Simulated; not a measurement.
The calculation used DFT PBE, scalar-relativistic, plane waves, PAW. Cutoff 420 eV, Γ-centred meshes of about 0.25 Å⁻¹ or finer for metals and 0.3 Å⁻¹ for insulators (2π included), Gaussian smearing. No spin polarisation.

Relaxed structures of NbAl4Ga2, with energies over the first row. Coordination counts all near atoms (those within 1.25 times the shortest distance at each site; a plus sign parts nearer from farther groups; a slash parts the counts of unlike sites).

```csv
#,form,sites,V (Å³/atom),coordination,ΔE (meV/atom)
1,I4/mmm,Al 8f; Nb 2b; Ga 4c,17.6,"Nb 12, Al 10, Ga 10",0
2,P6/mmm,"Al 3g, 1a; Nb 1b; Ga 2c",19.3,"Nb 8, Al 2+6/6+4, Ga 12",229
```

A further structure, relaxed alike:

```cif
data_structure
_symmetry_space_group_name_H-M 'Cmmm'
_symmetry_Int_Tables_number 65
_cell_length_a 4.6673
_cell_length_b 17.2555
_cell_length_c 2.8678
_cell_angle_alpha 90.000
_cell_angle_beta 90.000
_cell_angle_gamma 90.000
_cell_volume 230.97
loop_
_atom_site_label
_atom_site_type_symbol
_atom_site_symmetry_multiplicity
_atom_site_Wyckoff_symbol
_atom_site_fract_x
_atom_site_fract_y
_atom_site_fract_z
_atom_site_occupancy
Al1 Al 4 j 0.00000 0.14692 0.50000 1
Al2 Al 4 i 0.00000 0.28746 0.00000 1
Nb1 Nb 2 a 0.00000 0.00000 0.00000 1
Ga1 Ga 4 j 0.00000 0.42753 0.50000 1
```

**Question.** Where does it fall in the ranking, and at what energy?

**Answer.** It falls between rows 1 and 2, 62 meV/atom above row 1, with space group Cmmm (No. 65) and 16.5 Å³/atom. Counting all near atoms, this cell has Nb 14, Al 12, Ga 11 and row 1 has Nb 12, Al 10, Ga 10. Al on its first site has 2 Ga at 2.66 Å, 8 Al at 2.82–2.96 Å and 2 Nb at 2.91 Å; Al on its second site has 10 Al at 2.67–2.96 Å and 2 Ga at 2.81 Å; Nb is surrounded by 2 Nb at 2.87 Å, 4 Al at 2.91 Å and 8 Ga at 3.01 Å; around Ga lie 1 Ga at 2.50 Å, 4 Al at 2.66–2.81 Å, 2 Ga at 2.87 Å and 4 Nb at 3.01 Å.

Trial moments fell under 0.15 μB along the way in I4/mmm, Cmmm and P6/mmm; another start might hold them. With atoms moved at random, row 1 and the further cell came back. Row 2 had no clear such test and can be a saddle point.

Wall-clock times, where recorded: PBE single point (3 runs, 7 atoms), 6.3 to 12 s each on one thread; PBE cell relaxation (3 runs, 7 atoms), 14 to 80 s each on one thread; PBE phonon run, 8.1 min on 3 threads. They ran on Intel Xeon 6975P-C (Granite Rapids). Launch command of the longest: `dft run input.yaml --threads 3 --pin off --max-ram 7680MiB --backend cpu --events-out ev --progress --plain --runs-dir out`. This isn't a like-for-like benchmark. The hosts were shared, and the program was a development build.
